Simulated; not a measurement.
Band table of YAs

```
Y As
1.0
     0.00000    2.91284    2.91284
     2.91284    0.00000    2.91284
     2.91284    2.91284    0.00000
Y As
1 1
Direct
  0.00000 0.00000 0.00000
  0.50000 0.50000 0.50000
```

Atom numbers follow the list: Y1, As2.

The structure comes from a relaxation in the same program, started in the rocksalt type, and has space group Fm-3m. Whether it is a known phase or the ground state wasn't checked.

The calculation used DFT, PBE, all-electron LAPW, Dirac equation with spin-orbit coupling.

Sampling and basis: a Γ-centred 11×11×11 k mesh, Fermi–Dirac smearing of 0.05 eV, basis error target 0.5 meV/atom, no spin polarisation.

Path points, in fractions of the reciprocal vectors: Γ (0.000, 0.000, 0.000), X (0.500, 0.000, 0.500), U (0.625, 0.250, 0.625), K (0.375, 0.375, 0.750), L (0.500, 0.500, 0.500), W (0.500, 0.250, 0.750). Levels in eV from the Fermi level, one of each degenerate spinor pair; bands 39 to 57, counted from the lowest band of the run. The gap is zero.

```
# k(1/Å) point b39 b41 b43 b45 b47 b49 b51 b53 b55 b57
0.000 Γ -21.97 -21.97 -10.96 0.18 0.54 0.54 1.34 1.34 1.38 2.09
0.216 - -21.99 -21.98 -10.82 -0.95 -0.13 0.06 1.10 2.05 2.12 2.18
0.431 - -22.02 -21.99 -10.49 -2.36 -0.60 -0.41 0.56 2.40 3.18 3.28
0.647 - -22.06 -22.02 -10.18 -3.04 -0.84 -0.63 0.03 2.70 3.96 4.10
0.863 - -22.10 -22.03 -10.05 -3.00 -0.91 -0.67 -0.33 2.98 4.35 4.43
1.079 X -22.11 -22.04 -10.03 -2.83 -0.91 -0.67 -0.45 3.09 4.12 4.34
1.155 - -22.11 -22.04 -10.02 -2.82 -1.10 -0.80 -0.20 3.18 4.19 4.33
1.231 - -22.10 -22.04 -9.99 -2.80 -1.50 -0.94 0.15 3.42 4.27 4.35
1.307 - -22.10 -22.04 -9.94 -2.77 -1.92 -1.11 0.50 3.78 4.18 4.34
1.384 - -22.10 -22.05 -9.88 -2.72 -2.34 -1.30 0.88 4.04 4.24 4.31
1.460 U -22.10 -22.04 -9.82 -2.74 -2.65 -1.48 1.30 3.86 4.25 4.41
1.592 - -22.10 -22.04 -9.79 -2.92 -2.54 -1.67 1.70 3.58 4.16 4.44
1.724 - -22.10 -22.05 -9.77 -3.03 -2.41 -1.90 2.32 3.00 4.10 4.51
1.856 - -22.10 -22.05 -9.77 -3.03 -2.41 -1.90 2.32 3.00 4.10 4.51
1.988 - -22.10 -22.04 -9.79 -2.92 -2.54 -1.67 1.70 3.58 4.16 4.44
2.120 K -22.10 -22.04 -9.82 -2.74 -2.65 -1.48 1.30 3.86 4.25 4.41
2.349 - -22.10 -22.03 -9.73 -3.48 -2.34 -1.84 2.78 3.21 3.89 3.95
2.578 - -22.08 -22.00 -9.94 -3.36 -1.86 -1.76 2.49 3.27 3.33 3.85
2.807 - -22.04 -21.98 -10.40 -2.39 -1.33 -1.06 1.89 2.55 2.67 2.99
3.035 - -21.99 -21.97 -10.80 -0.88 -0.41 -0.16 1.49 1.82 1.88 2.45
3.264 Γ -21.97 -21.97 -10.96 0.18 0.54 0.54 1.34 1.34 1.38 2.09
3.451 - -21.99 -21.97 -10.86 -0.57 -0.19 -0.06 1.55 1.56 1.67 2.75
3.638 - -22.02 -21.98 -10.56 -1.91 -0.98 -0.85 1.88 1.98 1.99 4.03
3.825 - -22.07 -21.98 -10.14 -3.13 -1.59 -1.47 2.24 2.60 2.60 5.44
4.012 - -22.10 -21.98 -9.75 -4.00 -1.96 -1.85 2.86 3.28 3.28 4.99
4.198 L -22.11 -21.98 -9.58 -4.33 -2.09 -1.98 3.62 3.63 3.65 3.97
4.351 - -22.11 -21.99 -9.60 -4.22 -2.10 -1.97 3.15 3.56 3.87 4.31
4.503 - -22.11 -22.01 -9.65 -3.91 -2.19 -1.90 2.86 3.17 3.91 4.97
4.656 - -22.10 -22.03 -9.72 -3.45 -2.30 -1.87 2.72 2.77 4.06 4.99
4.808 - -22.10 -22.05 -9.78 -2.91 -2.39 -2.00 2.62 2.71 4.04 4.42
4.961 W -22.09 -22.06 -9.80 -2.48 -2.41 -2.30 2.67 2.73 3.71 4.37
5.069 - -22.09 -22.06 -9.82 -2.59 -2.27 -2.15 2.00 3.33 3.68 4.37
5.177 - -22.10 -22.05 -9.88 -2.70 -1.98 -1.84 1.29 3.58 3.83 4.37
5.285 - -22.10 -22.04 -9.95 -2.77 -1.61 -1.40 0.61 3.44 4.15 4.37
5.392 - -22.11 -22.04 -10.01 -2.81 -1.19 -0.95 -0.02 3.23 4.26 4.31
5.500 X -22.11 -22.04 -10.03 -2.83 -0.91 -0.67 -0.45 3.09 4.12 4.34
```

The run behind this (2 atoms in its input) took 2.4 min (wall time) on one thread (processor not recorded). The command was `dft run input.yaml --threads 1 --pin off --max-ram 2048MiB --backend cpu --events-out ev --progress --plain --runs-dir out`. The program was a development build.
